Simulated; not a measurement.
CuO:

```
CELL_PARAMETERS angstrom
3.28802 0.00000 0.00000
-1.64401 2.84751 0.00000
0.00000 0.00000 5.38502
ATOMIC_POSITIONS crystal
Cu 0.66667 0.33333 0.00000
Cu 0.33333 0.66667 0.50000
O 0.66667 0.33333 0.62520
O 0.33333 0.66667 0.12520
```

Measurements of this composition are mostly on another form, of space group No. 15.

Base run:

```yaml
Program: an electronic-structure code
Functional: LDA
Potentials_or_basis: built-in PAW
Cutoff: "420 eV (not typed: the program's choice for these potentials)"
k_mesh: 9 × 9 × 5
Occupations: fermi-dirac, width 0.05 eV
Spin: no spin polarisation
```

Its results: band gap on the k mesh none (metal or under the smearing width); pressure -20.2 GPa; largest force 0.066 eV/Å.

After a change of settings the same cell gave: band gap on the k mesh none (metal or under the smearing width); pressure -9.1 GPa; largest force 0.074 eV/Å. Which change was it?
A. functional from LDA to PBEsol; hubbard terms from none to Cu d U = 5.3 eV; hubbard projectors from none to ortho-atomic (the default)
B. functional from LDA to PBE; hubbard terms from none to Cu d U = 5.3 eV; hubbard projectors from none to ortho-atomic (the default)
C. functional from LDA to RPBE
D. functional from LDA to PBE

D.

PBE binds less tightly than LDA, so the same cell stands under more pressure.

Caveats: the run has no spin polarisation; semilocal functionals often make such compounds metallic where correlation or magnetic order opens a gap, which also shifts bond lengths; so large a pressure means that the cell lies far from this level's equilibrium, or that cutoff or potentials fall short (some runs); the PAW data sets come from PBE, with cores solved anew for the run's functional, which leaves a small shift of forces and pressure (some runs).

Cost: 13 timed runs behind this (inputs of 4 atoms) took 0.53 to 19 s of wall time each (median 6.7 s), on 2 threads of Arm Neoverse V1 or Arm Neoverse V2. Of these: PBE single point (4 runs), 0.53 to 3.9 s each; PBE band structure, 6.4 s; RPBE band structure, 6.6 s; PBE+U band structure, 8 s; PBEsol band structure, 9.1 s; PBEsol+U band structure (2 runs), 8 to 10 s each. This isn't a like-for-like benchmark. The hosts were shared, and the program was a development build.
